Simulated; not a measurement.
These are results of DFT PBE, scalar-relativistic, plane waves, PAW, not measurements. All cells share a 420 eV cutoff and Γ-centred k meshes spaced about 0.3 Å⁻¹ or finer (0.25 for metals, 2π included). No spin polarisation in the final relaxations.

These are static total energies at zero pressure. All come from trial cells, and lower structures may exist.

**Question.** Which of these relaxed structures of SiC3 is the lowest in energy?
1.

```
Si C
1.0
     5.63549    0.00000    0.00000
    -2.81775    4.88048    0.00000
     0.00000    0.00000    7.27063
Si C
4 12
Direct
  0.66667 0.33333 0.25000
  0.00000 0.00000 0.25000
  0.33333 0.66667 0.75000
  0.00000 0.00000 0.75000
  0.62732 0.81366 0.25000
  0.48054 0.96109 0.25000
  0.18634 0.81366 0.25000
  0.18634 0.37268 0.25000
  0.03891 0.51946 0.25000
  0.48054 0.51946 0.25000
  0.81366 0.18634 0.75000
  0.51946 0.03891 0.75000
  0.37268 0.18634 0.75000
  0.51946 0.48054 0.75000
  0.81366 0.62732 0.75000
  0.96109 0.48054 0.75000
```

2.

```
Si C
1.0
     2.81584    1.62572    3.32798
    -2.81584    1.62572    3.32798
     0.00000   -3.25145    3.32798
Si C
2 6
Direct
  0.62304 0.62304 0.62304
  0.37696 0.37696 0.37696
  0.70920 0.14598 0.14598
  0.85402 0.29080 0.85402
  0.14598 0.70920 0.14598
  0.29080 0.85402 0.85402
  0.14598 0.14598 0.70920
  0.85402 0.85402 0.29080
```

**Answer.** 2. It has space group R-3m (No. 166); the next, 1, with space group P6_3/mmc (No. 194), lies 119 meV/atom higher. Counting C atoms around Si (those within 1.25 times the shortest such distance or 1.15 times the sum of covalent radii, 1.27 where that leaves under three), the lowest and the next both have Si 3. The lowest holds Si–Si pairs (shortest 2.46 Å) and C–C units of three or more atoms (shortest 1.42 Å); the next holds C–C units of three or more atoms (shortest 1.44 Å). Even the lowest lies +0.31 eV/atom against the elements.

Weakly bound directions are ill-defined at this level, which has no dispersion term (P6_3/mmc), and this can change margins and order among such cells. With atoms moved at random, R-3m came back. Without a clear test, and held by symmetry: P6_3/mmc. Some types were kept out of the candidates beforehand, so the set may lack a known form.

Timing: 4 of the runs behind this (PBE cell relaxation; inputs of 8 to 16 atoms) needed 17 to 51 s of wall time each, on one thread of Arm Neoverse V2. Launch command: `dft run input.yaml --threads 1 --pin off --max-ram 2560MiB --backend cpu --events-out ev --progress --plain --runs-dir out`. The hosts were shared, and the program was a development build.
